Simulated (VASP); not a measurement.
# GaSb (F-43m) in VASP: single point with r2SCAN

Aim: the single point of GaSb with r2SCAN.

Program: VASP 6.6.1. These are calculated values, not measurements. Logs are shortened: lines on timing, memory, paths and dates and some standing lists are left out, and cuts for length are marked.

**Measured values to compare with.**

From a printed reference work, data compilation, for a bulk crystal of GaSb at 4.2 K: band gap 0.811 eV (direct).

The results are compared with them further down.

**1. The cell of the first run**

Symmetry: F-43m, No. 216, cubic system. The conventional cell has a = 6.108 Å, b = 6.108 Å, c = 6.108 Å, α = 90.00°, β = 90.00°, γ = 90.00°. Ga (site symmetry -43m) has 4 Sb at 2.64 Å within 3.5 Å. Within 3.5 Å of Sb (site symmetry -43m) lie 4 Ga at 2.64 Å.

**2. Single point, r2SCAN**

Input file POSCAR:

```
GaSb
1.0
    0.0000000000      3.0541250000      3.0541250000
    3.0541250000      0.0000000000      3.0541250000
    3.0541250000      3.0541250000      0.0000000000
Ga Sb
1 1
Direct
    0.0000000000      0.0000000000      0.0000000000
    0.2500000000      0.2500000000      0.2500000000
```

Input file INCAR.step1:

```
PREC     = Accurate       # precision mode
ENCUT    = 550            # plane-wave cutoff, eV
ISMEAR   = -1             # smearing method
SIGMA    = 0.1            # smearing width, eV
LREAL    = F              # projectors in reciprocal space
LASPH    = T              # aspherical terms in the spheres
NELM     = 120            # most SCF steps
NBANDS   = 16             # bands
GGA      = PE             # functional
ALGO     = Normal         # electronic algorithm
EDIFF    = 1E-5           # SCF threshold, eV
LWAVE    = T              # write WAVECAR
LCHARG   = F              # write CHGCAR
GGA_COMPAT= F
```

Input file INCAR.step2:

```
PREC     = Accurate       # precision mode
ENCUT    = 550            # plane-wave cutoff, eV
EDIFF    = 1E-6           # SCF threshold, eV
ISMEAR   = -1             # smearing method
SIGMA    = 0.1            # smearing width, eV
LREAL    = F              # projectors in reciprocal space
LASPH    = T              # aspherical terms in the spheres
NELM     = 120            # most SCF steps
ALGO     = Normal         # electronic algorithm
ISIF     = 2              # what is computed and relaxed
LWAVE    = F              # write WAVECAR
LCHARG   = F              # write CHGCAR
METAGGA  = R2SCAN         # meta-GGA
LMIXTAU  = T            
NBANDS   = 16             # bands
ISTART   = 1            
GGA_COMPAT= F
```

Input file KPOINTS:

```
regular mesh
0
Gamma
  5 5 5
```

Potentials or basis: VASP PAW PBE potentials, release 64 (Ga_d, Sb).

Run with:

```
cat potpaw_PBE.64/Ga_d/POTCAR potpaw_PBE.64/Sb/POTCAR > POTCAR
cp INCAR.step1 INCAR
mpirun -np 1 vasp_std > vasp.out
cp INCAR.step2 INCAR
mpirun -np 1 vasp_std > vasp.out
```

OUTCAR:

```text
PREC = Accurate
   ENCUT = 550
   EDIFF = 1E-6
   ISMEAR = -1
   LREAL = F
   LASPH = T
   NELM = 120
   ISIF = 2
   METAGGA = R2SCAN
   ISTART = 1

 ion  position               nearest neighbor table
   1  0.000  0.000  0.000-   2 2.64   2 2.64   2 2.64   2 2.64
   2  0.250  0.250  0.250-   1 2.64   1 2.64   1 2.64   1 2.64

  LATTYP: Found a face centered cubic cell.
 ALAT       =     6.1082500000

  Lattice vectors:

 A1 = (   0.0000000000,   3.0541250000,   3.0541250000)
 A2 = (   3.0541250000,   0.0000000000,   3.0541250000)
 A3 = (   3.0541250000,   3.0541250000,   0.0000000000)

Analysis of symmetry for initial positions (statically):
=====================================================================
 Subroutine PRICEL returns:
 Original cell was already a primitive cell.

 Routine SETGRP: Setting up the symmetry group for a
 face centered cubic supercell.

 Subroutine GETGRP returns: Found 24 space group operations
 (whereof 24 operations were pure point group operations)
 out of a pool of 48 trial point group operations.

The static configuration has the point symmetry T_d .

Analysis of symmetry for dynamics (positions and initial velocities):
=====================================================================
 Subroutine PRICEL returns:
 Original cell was already a primitive cell.

 Routine SETGRP: Setting up the symmetry group for a
 face centered cubic supercell.

 Subroutine GETGRP returns: Found 24 space group operations
 (whereof 24 operations were pure point group operations)
 out of a pool of 48 trial point group operations.

The dynamic configuration has the point symmetry T_d .

 Subroutine INISYM returns: Found 24 space group operations
 (whereof 24 operations are pure point group operations),
 and found     1 'primitive' translations

----------------------------------------------------------------------------------------

                                     Primitive cell

  volume of cell :      56.9758

  direct lattice vectors                    reciprocal lattice vectors
     0.000000000  3.054125000  3.054125000    -0.163713011  0.163713011  0.163713011
     3.054125000  0.000000000  3.054125000     0.163713011 -0.163713011  0.163713011
     3.054125000  3.054125000  0.000000000     0.163713011  0.163713011 -0.163713011

  length of vectors
     4.319184996  4.319184996  4.319184996     0.283559253  0.283559253  0.283559253

[... 64 lines left out ...]
   NELM   =    120;   NELMIN=  2; NELMDL=  0     # of ELM steps
   EDIFF  = 0.1E-05   stopping-criterion for ELM
   LREAL  =      F    real-space projection
   EDIFFG = 0.1E-04   stopping-criterion for IOM
   NSW    =      0    number of steps for IOM
   IBRION =     -1    ionic relax: 0-MD 1-quasi-New 2-CG
   NFREE  =      0    steps in history (QN), initial steepest desc. (CG)
   ISIF   =      2    stress and relaxation
   ISYM   =      2    0-nonsym 1-usesym 2-fastsym
   POTIM  = 0.5000    time-step for ionic-motion
   TEBEG  =    0.0;   TEEND  =   0.0 temperature during run
   PSTRESS=    0.0 pullay stress
   NELECT =      18.0000    total number of electrons
   NUPDOWN=      -1.0000    fix difference up-down
   EMIN   =  10.00;   EMAX   =-10.00  energy-range for DOS
   EFERMI =   0.00;   METHOD = LEGACY
   ISMEAR =    -1;   SIGMA  =   0.10  broadening in eV -4-tet -1-fermi 0-gaus
   EFERMI_NEDOS =   21; number of points for ismear=-14 and -15
   IALGO  =     38    algorithm
   IMIX   =      4    mixing-type and parameters
     AMIX     =   0.40;   BMIX     =  1.00
     AMIX_MAG =   1.60;   BMIX_MAG =  1.00
  volume/ion in A,a.u.               =      28.49       192.25
  Fermi-wavevector in a.u.,A,eV,Ry     =   1.114985  2.107015 16.914635  1.243191
  Thomas-Fermi vector in A             =   2.251585
   LORBIT       =      0    0 simple, 1 ext, 2 COOP (PROOUT), +10 PAW based schemes
   METAGGA = R2SCAN    functional components
   LHFCALC =     F    Hartree Fock is set to
   AEXX    =    0.0000 exact exchange contribution
   IVDW    =     0    specifies the selected vdW correction
   LEPSILON=     F    determine dielectric tensor
   LRPA    =     F    only Hartree local field effects (RPA)
 non-spin polarized calculation
  energy-cutoff  :      550.00
  volume of cell :       56.98
 maximum number of plane-waves:      1687
 NGX is ok and might be reduce to    36

 number of electron      18.0000007 magnetization

 Free energy of the ion-electron system (eV)
  ---------------------------------------------------
  ext. energy  EPLUGINS =         0.00000000
  ---------------------------------------------------
  free energy    TOTEN  =       -37.53849970 eV

  energy without entropy =      -37.53617917  energy(sigma->0) =      -37.53733944

 E-fermi :   5.0269     XC(G=0):  -9.7356

 val. band max:        4.7484041416   @ k =   0.0000   0.0000   0.0000
 cond. band min:       5.2335215159   @ k =   0.0000   0.0000   0.0000
 fundamental gap:      0.4851173743
 Fermi energy:         5.0268799822

 k-point     1 :       0.0000    0.0000    0.0000
  band No.  band energies     occupation
      1     -10.7754      2.00000
      2     -10.7754      2.00000
      3     -10.7754      2.00000
      4     -10.7180      2.00000
      5     -10.7180      2.00000
      6      -7.2167      2.00000
[... 167 lines left out ...]
      3     -10.7522      2.00000
      4     -10.7245      2.00000
      5     -10.7169      2.00000
      6      -4.8916      2.00000
[... 8 lines left out ...]
     15      14.7357      0.00000
     16      17.2376      0.00000

------------------------ aborting loop because EDIFF is reached ----------------------------------------

  FORCE on cell =-STRESS in cart. coord.  units (eV):
  Direction    XX          YY          ZZ          XY          YZ          ZX
  --------------------------------------------------------------------------------------
  -------------------------------------------------------------------------------------
  Total        0.2828879      0.2828879      0.2828879     -0.0000000      0.0000000      0.0000000
  in kB        7.9548957      7.9548957      7.9548957     -0.0000000      0.0000000      0.0000000
  external PRESSURE =       7.9548957 kB  Pullay stress =       0.0000000 kB

 VOLUME and BASIS-vectors are now :
 -----------------------------------------------------------------------------
  energy-cutoff  :      550.00
  volume of cell :       56.98
      direct lattice vectors                 reciprocal lattice vectors
     0.000000000  3.054125000  3.054125000    -0.163713011  0.163713011  0.163713011
     3.054125000  0.000000000  3.054125000     0.163713011 -0.163713011  0.163713011
     3.054125000  3.054125000  0.000000000     0.163713011  0.163713011 -0.163713011

 POSITION                                       TOTAL-FORCE (eV/Angst)
 -----------------------------------------------------------------------------------
      0.00000      0.00000      0.00000        -0.000000     -0.000000      0.000000
      1.52706      1.52706      1.52706         0.000000      0.000000      0.000000
 -----------------------------------------------------------------------------------
    total drift:                                0.000000      0.000000     -0.000000

  FREE ENERGIE OF THE ION-ELECTRON SYSTEM (eV)
  ---------------------------------------------------
  free  energy   TOTEN  =       -37.5384997038 eV

  energy  without entropy=      -37.5361791681  energy(sigma->0) =      -37.53733944
```

OUTCAR.step1:

```text
PREC = Accurate
   ENCUT = 550
   ISMEAR = -1
   LREAL = F
   LASPH = T
   NELM = 120
[... 392 lines left out ...]
 -----------------------------------------------------------------------------------
      0.00000      0.00000      0.00000        -0.000000     -0.000000     -0.000000
      1.52706      1.52706      1.52706         0.000000      0.000000      0.000000
 -----------------------------------------------------------------------------------
    total drift:                                0.000000      0.000000      0.000000

  FREE ENERGIE OF THE ION-ELECTRON SYSTEM (eV)
  ---------------------------------------------------
  free  energy   TOTEN  =        -7.2766187764 eV

  energy  without entropy=       -7.2709663910  energy(sigma->0) =       -7.27379258
```

OSZICAR.step1:

```text
N       E                     dE             d eps       ncg     rms          rms(c)
DAV:   1     0.801508792791E+02    0.80151E+02   -0.86720E+03   328   0.138E+03
DAV:   2    -0.117062138655E+01   -0.81322E+02   -0.78027E+02   384   0.292E+02
DAV:   3    -0.722740467668E+01   -0.60568E+01   -0.60401E+01   360   0.633E+01
DAV:   4    -0.733346129343E+01   -0.10606E+00   -0.10604E+00   424   0.948E+00
DAV:   5    -0.733606166726E+01   -0.26004E-02   -0.26004E-02   384   0.131E+00    0.324E+00
DAV:   6    -0.728880506035E+01    0.47257E-01   -0.66736E-02   504   0.400E+00    0.194E+00
DAV:   7    -0.727481855496E+01    0.13987E-01   -0.40781E-02   352   0.159E+00    0.363E-01
DAV:   8    -0.727600635472E+01   -0.11878E-02   -0.46191E-03   400   0.754E-01    0.890E-02
DAV:   9    -0.727656856883E+01   -0.56221E-03   -0.79409E-04   352   0.208E-01    0.346E-02
DAV:  10    -0.727659245799E+01   -0.23889E-04   -0.38838E-05   432   0.405E-02    0.962E-03
DAV:  11    -0.727661809442E+01   -0.25636E-04   -0.35924E-05   344   0.410E-02    0.693E-03
DAV:  12    -0.727661877638E+01   -0.68195E-06   -0.13172E-06   296   0.955E-03
   1 F= -.72766188E+01 E0= -.72737926E+01  d E =-.565239E-02
```

Run time: 45 s. Hardware: 1 thread of Intel Xeon (Emerald Rapids), shared host; peak memory 0.22 GiB.

Results:

| Quantity | Value |
| --- | --- |
| Free energy | -37.5385 eV |
| Pressure | 0.8 GPa |
| Band gap on the k mesh | 0.49 eV |

Levels at points of the mesh, in eV from the valence-band top:
| k point | band 7 | band 8 | band 9 | band 10 | band 11 | band 12 |
| --- | --- | --- | --- | --- | --- | --- |
| (0.00, 0.00, 0.00) | 0.00 | 0.00 | 0.00 | 0.49 | 2.97 | 2.97 |

Caveat: semilocal functionals underestimate gaps, and a narrow one can read as zero; the PAW data sets were made with another functional, which shifts forces and pressure a little; spin-orbit coupling is left out, which moves the levels of the heavy elements; an odd mesh through Γ misses points on the zone boundary, where band edges can lie.

**3. How close it comes**

Step 2. Against the measured gap of GaSb, 0.811 eV (direct; 4.2 K; a printed reference work, data compilation), the calculated 0.49 eV is off by -0.33 eV. Spin-orbit coupling on Ga, Sb is left out. The value is that of r2SCAN on a finite k mesh, which can miss the band edges, without temperature or zero-point motion.
